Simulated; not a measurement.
What a trial cell of Tl₃Rh relaxes into

All numbers below come from DFT PBE, scalar-relativistic, plane waves, PAW. Cutoff 420 eV, Γ-centred k mesh, Gaussian smearing, no spin polarisation in the final step.

Tl₃Rh was placed on the Na3As structure type (P6_3/mmc, No. 194), with Rh in place of As, Tl in place of Na, at a guessed volume.

```
CELL_PARAMETERS angstrom
5.34987 0.00000 0.00000
-2.67493 4.63312 0.00000
0.00000 0.00000 9.34635
ATOMIC_POSITIONS crystal
Tl 0.00000 0.00000 0.25000
Tl 0.00000 0.00000 0.75000
Tl 0.33333 0.66667 0.58330
Tl 0.66667 0.33333 0.08330
Tl 0.33333 0.66667 0.91670
Tl 0.66667 0.33333 0.41670
Rh 0.33333 0.66667 0.25000
Rh 0.66667 0.33333 0.75000
```

Cell and atoms relax at zero pressure; the relaxation can't lower the symmetry of the start. After a coarse first stage the cell is made exact in the group found at 0.06 Å.

The zero of energy is the elements' standard structures at the same level; no fitted shifts are applied.

(1) Describe the relaxed structure.

(2) What are its volume, energy, density and gap?

Answers

(1) It keeps P6_3/mmc (No. 194). The result has the Na3As structure. Conventional cell: a = 4.995 Å, c = 9.132 Å. Tl on Wyckoff site b (2 atoms of the primitive cell) is coordinated by 3 Rh at 2.88 Å and 6 Tl at 3.31 Å; around Tl on Wyckoff site f (4 atoms of the primitive cell) lie 1 Rh at 2.94 Å, 7 Tl at 3.17–3.31 Å and 3 Rh at 3.31 Å; Rh has 5 Tl at 2.88–2.94 Å and 6 Tl at 3.31 Å.

Space group P6_3/mmc (No. 194). a = 4.995 Å, b = 4.995 Å, c = 9.132 Å, α = 90.00°, β = 90.00°, γ = 120.00°
```csv
atom,site,symmetry,x,y,z
Tl,2b,-6m2,0.0000,0.0000,0.2500
Tl,4f,3m.,0.3333,0.6667,0.5723
Rh,2c,-6m2,0.3333,0.6667,0.2500
```

(2) The volume per atom is 24.67 Å³. The density is 12.05 g/cm³, the energy over the elements is 0.18 eV/atom and the gap on the 12×12×4 mesh is 0 eV (a metal).

The final run used a 12×12×4 mesh on its 8-atom cell and 0.10 eV smearing. For metals, differences of a few meV/atom aren't resolved. Spin–orbit coupling is left out. A structure relaxed within its symmetry needn't be a true minimum.

Cost: 3 runs of about 5 core-minutes in all, on Arm Neoverse V2 (shared hosts).